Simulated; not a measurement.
Method: DFT PBE, scalar-relativistic, plane waves, PAW. Cutoff 420 eV, Γ-centred meshes of about 0.25 Å⁻¹ or finer for metals and 0.3 Å⁻¹ for insulators (2π included), Gaussian smearing. No spin polarisation.

These are static total energies at zero pressure.

Two relaxed structures of Ca₄Si₃N:

A. Space group P4mm (No. 99), tetragonal, a = 4.985 Å, c = 7.421 Å. Around Ca on its first site lie 6 Si at 2.99–3.12 Å; around Ca on its second site lie 2 N at 2.51 Å and 6 Si at 3.14–3.26 Å; Si on its first site is surrounded by 1 N at 1.69 Å, 8 Ca at 3.12–3.18 Å and 4 Si at 3.53 Å; Si on its second site has 8 Ca at 2.99–3.14 Å and 1 Si at 3.40 Å; N is surrounded by 1 Si at 1.69 Å and 4 Ca at 2.51 Å; 1 more site not described.

B. Space group Pmm2 (No. 25), orthorhombic, a = 3.802 Å, b = 10.202 Å, c = 4.637 Å. Ca on a site of symmetry m has 1 N at 2.23 Å, 4 Si at 3.20–3.22 Å and 4 Ca at 3.47–3.52 Å; Ca on a site of symmetry mm2 is surrounded by 8 Si at 2.95–3.01 Å, 4 Ca at 3.52 Å and 2 Ca at 3.80 Å; Ca on a second site of symmetry mm2 is surrounded by 2 N at 2.31 Å; Si on a site of symmetry m is surrounded by 2 Si at 2.64 Å and 2 Ca at 2.95–2.96 Å; N has 4 Ca at 2.23–2.31 Å; 1 more site not described.

Task: Which form is favoured at zero pressure, and by what margin per atom?

Result: A is lower, by 36 meV/atom. A has space group P4mm (No. 99), 23.0 Å³/atom and no gap on its mesh; B has space group Pmm2 (No. 25), 22.5 Å³/atom and no gap. Counting Ca or Si atoms around N (for each partner element, those within 1.25 times its shortest distance or 1.15 times the sum of covalent radii, where it is the nearest in units of that sum or under 1.3), A has N 5 and B has N 4. Both come from trial cells of a structure search.

Trial moments fell under 0.15 μB along the way in P4mm and Pmm2; another start might hold them. A has imaginary phonons (to 47i cm⁻¹ on its k mesh, which matters in a metal), so it may be a saddle point. A kick in its own cell came back all the same. With atoms moved at random, B came back.

Wall time of the runs, where recorded: PBE single point (4 runs, 8 atoms), 21 to 50 s each on one thread; PBE cell relaxation (2 runs, 8 atoms), 2 to 4.6 min each on one thread; PBE phonon run, 9.5 min on 3 threads. They ran on Intel Xeon Platinum 8259CL (Skylake/Cascade Lake). Launch command of the longest: `dft run input.yaml --threads 3 --pin off --max-ram 7680MiB --backend cpu --events-out ev --progress --plain --runs-dir out`. This isn't a like-for-like benchmark. The hosts were shared with other jobs. The program was a development build.
